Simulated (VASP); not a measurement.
Input of a VASP 6.6.1 run:

INCAR

```
SYSTEM = MgSe
PREC = Accurate ; ENCUT = 520
EDIFF = 1E-6 ; ISMEAR = 0
SIGMA = 0.02 ; LREAL = .False.
LASPH = .True. ; NELM = 80
ALGO = Fast ; ISIF = 2
LWAVE = .False. ; LCHARG = .False.
GGA = PE ; NBANDS = 11
```

File KPOINTS:

```
Automatic mesh
0
Gamma
  12 12 10
  0 0 0
```

File POSCAR:

```
MgSe
1.0
    3.8061226048      0.0000000000      0.0000000000
   -1.9030613024      3.2961988657      0.0000000000
    0.0000000000      0.0000000000      3.4855585612
Mg Se
1 1
Direct
    0.3333333333      0.6666666667      0.5000000000
    0.0000000000      0.0000000000      0.0000000000
```

Potentials or basis: VASP PAW PBE potentials, release 64 (Mg, Se).

Command:

```sh
$ cat potpaw_PBE.64/Mg/POTCAR potpaw_PBE.64/Se/POTCAR > POTCAR
$ mpirun -np 1 vasp_std > vasp.out
```

Q: Predict the band gap on the k mesh.

A: 0.44 eV, indirect (least direct gap 1.44 eV).

Q: Estimate the pressure.

A: -0.1 GPa.

A k mesh can miss the band edges.

Cost: the PBE single point behind this (2 atoms in its input) took 29 s of wall time on one MPI rank of Intel Xeon Platinum 8488C (Sapphire Rapids). The host was shared with other jobs, which can slow a run.
